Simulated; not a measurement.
A trial cell of Be3CdTe4, before relaxation:

Space group P-4m2 (No. 115). a = 4.030 Å, b = 4.030 Å, c = 11.400 Å, α = 90.00°, β = 90.00°, γ = 90.00°
```json
{"atom": "Be", "site": "1d", "symmetry": "-4m2", "x": "0.0000", "y": "0.0000", "z": "0.5000"}
{"atom": "Be", "site": "2f", "symmetry": "2mm.", "x": "0.5000", "y": "0.5000", "z": "0.7350"}
{"atom": "Cd", "site": "1a", "symmetry": "-4m2", "x": "0.0000", "y": "0.0000", "z": "0.0000"}
{"atom": "Te", "site": "2g", "symmetry": "2mm.", "x": "0.0000", "y": "0.5000", "z": "0.6150"}
{"atom": "Te", "site": "2g", "symmetry": "2mm.", "x": "0.5000", "y": "0.0000", "z": "0.8550"}
```

Theory: DFT PBE, scalar-relativistic, plane waves, PAW. Cutoff 420 eV, Gaussian smearing, Γ-centred meshes. Cell and atoms relax first on a coarse mesh, the cell is then made exact in the group found at 0.06 to 0.08 Å, and last on a converged mesh; the steps can't lower the symmetry of their start. No spin polarisation.

A guess keeps its type if space group and coordination stay and the shape of the cell changes little (axis ratios within about 15 %, angles within 6°); the volume may change.

Question: Does it keep its structure type, or change into something else?

Answer: It keeps its type. The symmetry stays P-4m2 (No. 115). The volume per atom grows by 11.0 %, from 23.1 to 25.7 Å³. The shortest distance goes from 2.40 Å (Be–Te) to 2.47 Å (Be–Te). The ratio c/a of the conventional cell changes by a factor of 1.03. Counting neighbours within 15 % of an atom's shortest distance, the start has Be 4, Cd 4, Te 4 and the end Be 4, Cd 4, Te 4.

The zero of energy is the elements' standard structures at the same level; no fitted shifts are applied.

Question: At what energy does it end?

Answer: −0.341 eV/atom. It lies below the elements, which doesn't yet make it stable against other compounds or structures.

The last run used an 8×8×4 mesh (in the run's order of axes) for its 8-atom cell and Gaussian smearing of 0.02 eV. Spin–orbit coupling, which can matter for Te, is left out. The reference form of Te is held partly by dispersion forces, which this level lacks. A later test with randomly moved atoms came back to the same energy, though modes that don't fit the test's cell weren't probed.

Cost: of two of the runs behind this (PBE cell relaxation; inputs of 8 atoms), the shorter needed 41 s of wall time and the longer 3.3 min, on one thread of Intel Xeon at 2.7 GHz. Launch command: `dft run input.yaml --threads 1 --pin off --max-ram 2560MiB --backend cpu --events-out ev --progress --plain --runs-dir out`. The hosts were shared, and the program was a development build.
